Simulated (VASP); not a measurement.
**BeSe in VASP: one cell, several levels of theory**

What does VASP give for BeSe (zincblende), under -0.8 % shear in the xy plane, the cell held fixed? Runs: PBE, r2SCAN. The results are then set beside those of the unnamed code for the same cell.

Code: VASP 6.6.1. PAW datasets, plane waves. (Simulation; spin polarisation is off.)

**1. The structure to begin with**

The cell comes from an earlier relaxation with r2SCAN in another program, then strained, with the atoms relaxed again.

Space group Imm2 (No. 44), orthorhombic; a = 3.636 Å, b = 3.664 Å, c = 5.162 Å in the conventional setting, 17.19 Å³ an atom. Near Be stand 4 Se at 2.23–2.24 Å; near Se stand 4 Be at 2.23–2.24 Å.

Structure file:

```
CELL_PARAMETERS angstrom
-0.00994 2.58104 2.58104
2.58104 -0.00994 2.58104
2.57110 2.57110 0.00000
ATOMIC_POSITIONS crystal
Be 0.99962 0.99962 0.00038
Se 0.25038 0.25038 0.24962
```

**2. PBE at this geometry**

The input, INCAR:

```
ENCUT = 520.000000
SIGMA = 0.020000
EDIFF = 1.00e-07
GGA = PE
PREC = Accurate
IBRION = -1
ISIF = 2
ISMEAR = -1
NBANDS = 11
NELM = 120
NSW = 0
LASPH = .TRUE.
LCHARG = .FALSE.
LWAVE = .FALSE.
LREAL = .FALSE.
```

The input, KPOINTS:

```
KPOINTS created by Atomic Simulation Environment
0
Gamma
8 8 8
0 0 0
```

The input, KPOINTS_OPT:

```
special points
6
Reciprocal
0.0000000000 0.0000000000 0.0000000000 1
-0.5000000000 -0.5000000000 0.0000000000 1
-0.3750000000 -0.3750000000 0.2500000000 1
-0.3750000000 0.0000000000 0.3750000000 1
0.0000000000 0.0000000000 0.5000000000 1
-0.5000000000 -0.2500000000 0.2500000000 1
```

The input, POSCAR:

```
Be Se
 1.0000000000000000
    -0.0099369862000000    2.5810353763000000    2.5810353763000000
     2.5810353763000000   -0.0099369862000000    2.5810353763000000
     2.5710983901000000    2.5710983901000000    0.0000000000000000
 Be  Se
   1   1
Cartesian
 -0.0000000000000000 -0.0000000000000000 -0.0019870982556248
  1.2855491950500000  1.2855491950500000  1.2925047864056247
```

The run uses the recommended PBE PAW datasets (8 valence electrons a neutral cell).

On the command line:

```
$ mpirun -np 1 vasp_std
```

Standard output, without the iteration lines:

```text
POSCAR found type information on POSCAR BeSe
 POSCAR found :  2 types and       2 ions
 LDA part: xc-table for (Slater+PW92), standard interpolation
 POSCAR, INCAR and KPOINTS ok, starting setup
 FFT: planning ... GRIDC
 FFT: planning ... GRID_SOFT
 FFT: planning ... GRID
 WAVECAR not read
 entering main loop
 Start KPOINTS_OPT (optional k-point list driver)
k-point batch [1-6\6]
```

OSZICAR:

```text
N       E                     dE             d eps       ncg     rms          rms(c)
DAV:   1     0.215004524843E+02    0.21500E+02   -0.36004E+03  2090   0.606E+02
DAV:   2    -0.773857903073E+01   -0.29239E+02   -0.28214E+02  2762   0.107E+02
DAV:   3    -0.896729373453E+01   -0.12287E+01   -0.12266E+01  2721   0.227E+01
DAV:   4    -0.897235344753E+01   -0.50597E-02   -0.50593E-02  2471   0.165E+00
DAV:   5    -0.897236977219E+01   -0.16325E-04   -0.16325E-04  2654   0.963E-02    0.334E+00
DAV:   6    -0.888803077630E+01    0.84339E-01   -0.46676E-02  2438   0.112E+00    0.208E+00
DAV:   7    -0.885641920524E+01    0.31612E-01   -0.87563E-02  2611   0.154E+00    0.244E-01
DAV:   8    -0.885750938384E+01   -0.10902E-02   -0.24724E-03  2336   0.287E-01    0.559E-02
DAV:   9    -0.885768624474E+01   -0.17686E-03   -0.19337E-04  2709   0.899E-02    0.286E-02
DAV:  10    -0.885769602836E+01   -0.97836E-05   -0.14457E-05  2400   0.200E-02    0.590E-03
DAV:  11    -0.885770081007E+01   -0.47817E-05   -0.68102E-06  2504   0.149E-02    0.253E-03
DAV:  12    -0.885770087399E+01   -0.63924E-07   -0.22957E-07  2557   0.301E-03
   1 F= -.88577009E+01 E0= -.88577009E+01  d E =-.232424E-10
       N       E                     dE             ncg
DAV:   1     0.105619195441E+04   -0.16858E+04      132
DAV:   2     0.882806055545E+03   -0.17339E+03      177
DAV:   3     0.877043752488E+03   -0.57623E+01      173
DAV:   4     0.877025200341E+03   -0.18552E-01      163
DAV:   5     0.877025153769E+03   -0.46572E-04      165
DAV:   6     0.877025153469E+03   -0.30042E-06      168
DAV:   7     0.877025153466E+03   -0.24604E-08      165
```

The lines after F= are the extra pass for the points of KPOINTS_OPT, at fixed density; their E is not a total energy.

From OUTCAR:

```text
k-points           NKPTS =     95   k-points in BZ     NKDIM =     95   number of bands    NBANDS=     11

   NELECT =       8.0000    total number of electrons

   dimension x,y,z NGX =    28 NGY =   28 NGZ =   28
   dimension x,y,z NGXF=    56 NGYF=   56 NGZF=   56

  energy-cutoff  :      520.00
  volume of cell :       34.39
      direct lattice vectors                 reciprocal lattice vectors
    -0.009936986  2.581035376  2.581035376    -0.192977744  0.192977744  0.193720708
     2.581035376 -0.009936986  2.581035376     0.192977744 -0.192977744  0.193720708
     2.571098390  2.571098390  0.000000000     0.194469415  0.194469415 -0.193720708

 k-points in reciprocal lattice and weights: KPOINTS created by Atomic Simulation Env
   0.00000000  0.00000000  0.00000000       0.002
   0.12500000  0.00000000  0.00000000       0.008
   0.25000000  0.00000000  0.00000000       0.008
   0.37500000  0.00000000  0.00000000       0.008
   0.50000000  0.00000000  0.00000000       0.004
   0.12500000  0.12500000  0.00000000       0.004
   0.25000000  0.12500000  0.00000000       0.008
   0.37500000  0.12500000  0.00000000       0.008
[... 87 more k-points ...]

 E-fermi :   3.6535

 k-point     1 :       0.0000    0.0000    0.0000
  band No.  band energies     occupation
      1     -10.4719      2.00000
      2       3.2328      2.00000
      3       3.2597      2.00000
      4       3.2880      2.00000
      5       7.5428      0.00000
      6       8.2257      0.00000
      7       8.2771      0.00000
      8       8.3165      0.00000
      9      15.2318      0.00000
     10      15.7442      0.00000
     11      15.7452      0.00000

 k-point     2 :       0.1250    0.0000    0.0000
  band No.  band energies     occupation
      1     -10.3221      2.00000
      2       1.9404      2.00000
      3       3.0480      2.00000
      4       3.0815      2.00000
      5       7.8115      0.00000
      6       8.5994      0.00000
      7       8.6561      0.00000
      8       9.3133      0.00000
      9      14.8212      0.00000
     10      14.8532      0.00000
     11      15.4171      0.00000

 k-point     3 :       0.2500    0.0000    0.0000
  band No.  band energies     occupation
      1      -9.9155      2.00000
      2      -0.1220      2.00000
      3       2.6476      2.00000
      4       2.6736      2.00000
      5       7.7334      0.00000
      6       9.1420      0.00000
      7       9.1901      0.00000
      8      11.5061      0.00000
      9      14.4871      0.00000
     10      14.5581      0.00000
     11      15.2948      0.00000

 k-point     4 :       0.3750    0.0000    0.0000
  band No.  band energies     occupation
      1      -9.4161      2.00000
      2      -1.7457      2.00000
      3       2.3273      2.00000
      4       2.3468      2.00000
      5       7.6276      0.00000
      6       9.2686      0.00000
      7       9.3072      0.00000
      8      12.9907      0.00000
      9      15.5675      0.00000
     10      15.7229      0.00000
     11      15.8076      0.00000

 k-point     5 :       0.5000    0.0000    0.0000
  band No.  band energies     occupation
      1      -9.1668      2.00000
      2      -2.3837      2.00000
      3       2.2105      2.00000
      4       2.2276      2.00000
      5       7.5850      0.00000
      6       9.2257      0.00000
      7       9.2626      0.00000
      8      13.2586      0.00000
      9      16.6837      0.00000
     10      17.4136      0.00000
     11      17.5353      0.00000

 k-point     6 :       0.1250    0.1250    0.0000
  band No.  band energies     occupation
      1     -10.2705      2.00000
      2       2.1470      2.00000
      3       2.6255      2.00000
      4       2.6937      2.00000
      5       7.7351      0.00000
      6       8.9062      0.00000
      7       9.1827      0.00000
      8       9.2509      0.00000
      9      13.3966      0.00000
     10      15.9739      0.00000
     11      16.0684      0.00000

 k-point     7 :       0.2500    0.1250    0.0000
  band No.  band energies     occupation
      1      -9.9467      2.00000
      2       0.4861      2.00000
      3       2.2234      2.00000
      4       2.3486      2.00000
      5       7.8288      0.00000
      6       9.0676      0.00000
      7      10.0230      0.00000
      8      10.4509      0.00000
      9      13.3119      0.00000
     10      15.9324      0.00000
     11      16.4093      0.00000

 k-point     8 :       0.3750    0.1250    0.0000
  band No.  band energies     occupation
      1      -9.4670      2.00000
      2      -1.2043      2.00000
      3       1.8885      2.00000
      4       1.9366      2.00000
      5       7.9985      0.00000
      6       9.2834      0.00000
      7      10.2223      0.00000
      8      11.2767      0.00000
      9      15.0770      0.00000
     10      16.2459      0.00000
     11      16.7683      0.00000

 k-point     9 :       0.5000    0.1250    0.0000
  band No.  band energies     occupation
      1      -9.1102      2.00000
      2      -2.1520      2.00000
      3       1.4788      2.00000
      4       1.9274      2.00000
      5       8.0667      0.00000
      6       9.2698      0.00000
      7       9.9760      0.00000
      8      12.8685      0.00000
      9      15.3338      0.00000
     10      17.5447      0.00000
     11      17.6173      0.00000

 k-point    10 :      -0.3750    0.1250    0.0000
  band No.  band energies     occupation
      1      -9.1976      2.00000
      2      -1.9365      2.00000
      3       1.3041      2.00000
      4       2.1896      2.00000
      5       8.2244      0.00000
      6       9.3793      0.00000
      7       9.7143      0.00000
      8      13.1037      0.00000
      9      15.2426      0.00000
     10      15.4554      0.00000
     11      17.7418      0.00000

 k-point    11 :      -0.2500    0.1250    0.0000
  band No.  band energies     occupation
      1      -9.6401      2.00000
      2      -0.6859      2.00000
      3       1.4565      2.00000
      4       2.6334      2.00000
      5       8.3862      0.00000
      6       9.3751      0.00000
      7       9.5759      0.00000
      8      11.5675      0.00000
      9      13.7012      0.00000
     10      15.6020      0.00000
     11      16.8667      0.00000

 k-point    12 :      -0.1250    0.1250    0.0000
  band No.  band energies     occupation
      1     -10.0870      2.00000
      2       0.9325      2.00000
      3       2.0725      2.00000
      4       3.0425      2.00000
      5       8.2971      0.00000
      6       8.8109      0.00000
      7       9.1255      0.00000
      8      10.3890      0.00000
      9      13.6913      0.00000
     10      14.7248      0.00000
     11      16.3825      0.00000

 k-point    13 :       0.2500    0.2500    0.0000
  band No.  band energies     occupation
      1      -9.7227      2.00000
      2       0.3435      2.00000
      3       1.6024      2.00000
      4       1.6850      2.00000
      5       7.0335      0.00000
      6       9.0280      0.00000
      7      11.2145      0.00000
      8      11.2430      0.00000
      9      13.3063      0.00000
     10      17.0278      0.00000
     11      17.4716      0.00000

 k-point    14 :       0.3750    0.2500    0.0000
  band No.  band energies     occupation
      1      -9.3242      2.00000
      2      -0.7591      2.00000
      3       1.0493      2.00000
      4       1.3534      2.00000
      5       7.1013      0.00000
      6       8.9026      0.00000
      7      11.5085      0.00000
      8      11.9183      0.00000
      9      15.3040      0.00000
     10      17.6167      0.00000
     11      17.7864      0.00000

 k-point    15 :       0.5000    0.2500    0.0000
  band No.  band energies     occupation
      1      -8.9594      2.00000
      2      -1.6061      2.00000
      3       0.3285      2.00000
      4       1.3363      2.00000
      5       7.3846      0.00000
      6      10.2728      0.00000
      7      11.3150      0.00000
      8      11.7403      0.00000
      9      15.8531      0.00000
     10      17.7323      0.00000
     11      18.0228      0.00000

 k-point    16 :      -0.3750    0.2500    0.0000
  band No.  band energies     occupation
      1      -8.9133      2.00000
      2      -1.6720      2.00000
      3      -0.1246      2.00000
      4       1.6348      2.00000
      5       7.7775      0.00000
      6      11.1039      0.00000
      7      11.2087      0.00000
      8      12.5994      0.00000
      9      13.6911      0.00000
     10      15.2509      0.00000
     11      19.0466      0.00000

[... the tables of k-points 17 to 95 left out ...]

  Total        0.1916368      0.1916368      0.1906147      0.1127311      0.0000000      0.0000000
  in kB        8.9286161      8.9286161      8.8809922      5.2522932      0.0000000      0.0000000
  external PRESSURE =       8.9127414 kB  Pullay stress =       0.0000000 kB

 POSITION                                       TOTAL-FORCE (eV/Angst)
 -----------------------------------------------------------------------------------
      2.57110      2.57110      5.16008         0.000000      0.000000     -0.003022
      1.28555      1.28555      1.29250         0.000000      0.000000      0.003022
 -----------------------------------------------------------------------------------
    total drift:                                0.000000      0.000000      0.000030

  FREE ENERGIE OF THE ION-ELECTRON SYSTEM (eV)
  ---------------------------------------------------
  free  energy   TOTEN  =        -8.8577008740 eV

  energy  without entropy=       -8.8577008740  energy(sigma->0) =       -8.85770087
```

Hardware: 1 MPI rank of Intel Xeon Platinum 8488C, shared host.

The levels at the points of KPOINTS_OPT are read from vasprun.xml.

Near the gap, in eV above the top of the last filled band v; c is the band after it:

```csv
point,v−1,v,c,c+1
Γ,-0.03,0.00,4.25,4.94
X,-2.69,-2.60,2.61,4.18
U,-3.98,-2.25,3.69,6.87
K,-3.99,-2.21,3.73,6.78
L,-1.12,-1.10,4.24,5.90
W,-3.78,-3.27,6.10,7.05
```

Gap with PBE: 2.61 eV, valence top at Γ, conduction bottom at X. Least direct gap: 4.25 eV. The pressure is 0.89 GPa; the forces vanish within 0.01 eV/Å.

(Part 1 of 2 ends here.)

Wall-clock times with 2 atoms in the input: PBE single point, 31 s; r2SCAN single point, 1.8 min. They ran on one MPI rank of Intel Xeon Platinum 8488C. The times give a sense of scale, and aren't a controlled comparison. The machines were shared with other jobs.
